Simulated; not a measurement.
An ordered 8-atom cell of Al3InN4 on the zincblende lattice (Amm2) at its r2SCAN geometry, run at 2 levels of theory. These are computed values for a non-magnetic cell that may be hypothetical; none is a measurement.

The PBE+SOC input:
```yaml
crystal:
  lattice:
    - [3.1931224502, 0.0, 0.0]
    - [0.0, 3.2103853993, 4.5387033984]
    - [0.0, -3.2103853993, 4.5387033984]
  atoms:
    - { symbol: Al, position: [0.0, -0.0016795691, -0.0016795691] }
    - { symbol: Al, position: [0.5, -0.0016197762, 0.5023413204] }
    - { symbol: Al, position: [0.5, 0.5023413204, -0.0016197762] }
    - { symbol: In, position: [0.0, 0.4988847523, 0.4988847523] }
    - { symbol: "N", position: [0.5, 0.1252842059, 0.1252842059] }
    - { symbol: "N", position: [0.0, 0.0965293445, 0.6342701314] }
    - { symbol: "N", position: [0.0, 0.6342701314, 0.0965293445] }
    - { symbol: "N", position: [0.5, 0.6459895908, 0.6459895908] }
kpoints:
  mp_grid: { grid: [8, 6, 6] }
  band_path:
    path:
      - [0.0, 0.0, 0.0]
      - [0.0, 0.5, 0.5]
      - [0.0, 0.6249191724, 0.3750808276]
      - [0.0, 0.3750808276, -0.3750808276]
      - [0.5, 0.0, 0.0]
      - [0.5, 0.3750808276, -0.3750808276]
      - [0.5, 0.6249191724, 0.3750808276]
      - [0.5, 0.5, 0.5]
      - [0.0, 0.5, 0.0]
    npoints: 1
hamiltonian:
  xc: pbe
scf:
  occupations: { method: fixed }
  n_extra_bands: 12
magnetization:
  noncollinear: true
  spin_orbit: true
output:
  forces: true
  stress: true
  eigenvalues: true
```

Main results, then, where recorded, the levels near the gap in eV from the Fermi energy (columns number the bands from 0), one row a point of the path (Γ, Y, C₀, Σ₀, Z, A₀, E₀, T, S):
```
Crystal: 8 atoms, lattice volume = 93.054 Å³
Symmetry: 4 space group operations + 4 with time reversal
Magnetic group: BNS 38.188 (UNI 286)
```
```
Basis set: ecut = 420 eV, 1847 PW (Γ)
k-points: 65 of 288 (time reversal used)
SCF converged after 10 iterations
Free energy (F): -8755.500172 eV
Fermi energy:    8.376812 eV
--- Forces (eV/Å), atoms counted from 1 ---
  atom   1  Al      0.00000      0.00000      0.07143
  atom   2  Al      0.00000      0.11561    -0.00327
  atom   3  Al      0.00000    -0.11561    -0.00327
  atom   4  In      0.00000      0.00000    -0.05569
  atom   5  N       0.00000      0.00000      0.00216
  atom   6  N       0.00000    -0.05778    -0.03571
  atom   7  N       0.00000      0.05778    -0.03571
  atom   8  N       0.00000      0.00000      0.06004
--- Stress (GPa, compression-positive) ---
        4.301525       0.000000       0.000000
        0.000000       4.306821       0.000000
        0.000000       0.000000       4.228563
  P = ⅓ Tr σ = 4.2790 GPa (42.790 kbar)
```
```tsv
band_36	band_37	band_38	band_39	band_40	band_41	band_42	band_43	band_44	band_45	band_46	band_47
-0.588	-0.588	-0.374	-0.374	0.000	0.000	1.967	1.967	3.091	3.091	5.360	5.360
-1.415	-1.415	-1.175	-1.175	-0.497	-0.497	4.095	4.095	4.647	4.647	6.324	6.324
-1.328	-1.323	-1.269	-1.209	-0.370	-0.364	4.245	4.248	5.025	5.028	5.524	5.588
-1.328	-1.323	-1.269	-1.209	-0.370	-0.364	4.245	4.248	5.025	5.028	5.524	5.588
-2.964	-2.964	-1.384	-1.384	-0.878	-0.878	5.116	5.116	5.382	5.382	6.228	6.228
-1.414	-1.353	-1.262	-1.254	-0.953	-0.909	3.109	3.112	3.380	3.404	5.542	5.553
-1.414	-1.353	-1.262	-1.254	-0.953	-0.909	3.109	3.112	3.380	3.404	5.542	5.553
-1.159	-1.159	-0.784	-0.784	-0.733	-0.733	2.666	2.666	2.884	2.884	4.987	4.987
-1.075	-1.075	-0.557	-0.557	-0.199	-0.199	3.896	3.896	4.554	4.554	5.144	5.144
```

With PBE+SOC the gap is 1.97 eV and direct, at Γ.

r2SCAN. Against the first input these blocks differ (the band path and keys that only write files left aside):
```yaml
hamiltonian:
  xc: r2scan
scf:
  occupations: { method: fixed }
  n_extra_bands: 6
```
(magnetization left out)

```
Basis set: ecut = 500 eV, 2345 PW (Γ)
k-points: 65 of 288 (time reversal used)
SCF converged after 8 iterations
Free energy (F): -8781.456456 eV
Fermi energy:    8.164440 eV
--- Forces (eV/Å), atoms counted from 1 ---
  atom   1  Al      0.00000      0.00000      0.00149
  atom   2  Al      0.00000    -0.00034    -0.00007
  atom   3  Al      0.00000      0.00034    -0.00007
  atom   4  In      0.00000      0.00000    -0.00121
  atom   5  N       0.00000      0.00000    -0.00141
  atom   6  N       0.00000      0.00045      0.00015
  atom   7  N       0.00000    -0.00045      0.00015
  atom   8  N       0.00000      0.00000      0.00108
--- Stress (GPa, compression-positive) ---
        0.002351       0.000000       0.000000
        0.000000       0.001828       0.000000
        0.000000       0.000000       0.001213
  P = ⅓ Tr σ = 0.0018 GPa (0.018 kbar)
```
```tsv
band_18	band_19	band_20	band_21	band_22	band_23
-0.572	-0.387	0.000	2.424	3.585	5.991
-1.493	-1.200	-0.499	4.582	5.212	6.963
-1.393	-1.252	-0.372	4.735	5.612	6.153
-1.393	-1.252	-0.372	4.735	5.612	6.153
-3.027	-1.459	-0.898	5.639	5.946	6.828
-1.396	-1.311	-0.954	3.603	3.898	6.129
-1.396	-1.311	-0.954	3.603	3.898	6.129
-1.206	-0.788	-0.761	3.154	3.384	5.559
-1.145	-0.562	-0.202	4.377	5.137	5.734
```

r2SCAN gives a direct gap of 2.42 eV at Γ. The mean stress is close to zero (0.00 GPa).

Totals of different functionals, or with and without spin-orbit coupling, can't be compared.

Only the levels marked +SOC include spin-orbit coupling.

Time and hardware: 5 timed runs behind this (inputs of 8 atoms) took 5.2 to 22 s of wall time each (median 16 s), on 4 threads of Intel Xeon Platinum 8488C (Sapphire Rapids). Of these: PBE band structure, 5.2 s; r2SCAN single point, 7.9 s; r2SCAN relaxation, 16 s; PBE relaxation, 22 s. Launch command: `dft run input.yaml --threads 4 --pin off --max-ram 6451MiB --backend cpu --events-out ev --progress --plain --runs-dir out`. Each time covers all that its run computed. The hosts were shared, so the times are rough. The program was a development build.
